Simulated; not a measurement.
**Zn₃Cd₂O₅ and its competing phases**

These are results of DFT PBE, scalar-relativistic, plane waves, PAW, not measurements. All cells share a 420 eV cutoff and Γ-centred k meshes spaced at most about 0.3 Å⁻¹ (about 0.25 or finer for metals, 2π included). No spin polarisation.

Energies over the elements count from the elements' standard structures at the same level (O₂ as a molecule), with no fitted energy shifts.

Temperature and zero-point effects are left out.

The competitors are the elements and 7 reference phases of this chemical system (from databases or known types: CdO, CdO2, Zn3Cd, Zn5O12, ZnCdO2, ZnO, ZnO2), relaxed at the same level; other known phases may be missing.

The candidate was reached from: Zn and Cd ordered on rock salt sites.

```
Zn Cd O
1.0
    -1.62257    1.62257   11.08569
     1.62257   -1.62257   11.08569
     1.62257    1.62257  -11.08569
Zn Cd O
3 2 5
Direct
  0.90792 0.90792 0.00000
  0.50000 0.50000 0.00000
  0.09208 0.09208 0.00000
  0.69496 0.69496 0.00000
  0.30504 0.30504 0.00000
  0.80950 0.80950 0.00000
  0.40906 0.40906 0.00000
  0.00000 0.00000 0.00000
  0.59095 0.59095 0.00000
  0.19050 0.19050 0.00000
```

Question: Where does it stand against these competitors?

Answer: Not stable. Its formation energy is -1.121 eV/atom. The lowest competing mixture at this composition is this:

```tsv
phase	space group	source	share of atoms	ΔE_f (eV/atom)
CdO	Fm-3m (No. 225)	textbook type	0.4000	-1.010
ZnO	P6_3mc (No. 186)	COD	0.6000	-1.424
```

The mixture lies at -1.258 eV/atom, and the candidate lies 137 meV/atom above it (138 meV/atom from unrounded values). The candidate matches no cell in the subsets of the Crystallography Open Database and the Materials Project at hand. It is metastable at best. Shaken at random and relaxed again it fell by 108 meV/atom, so it probably isn't a firm minimum.
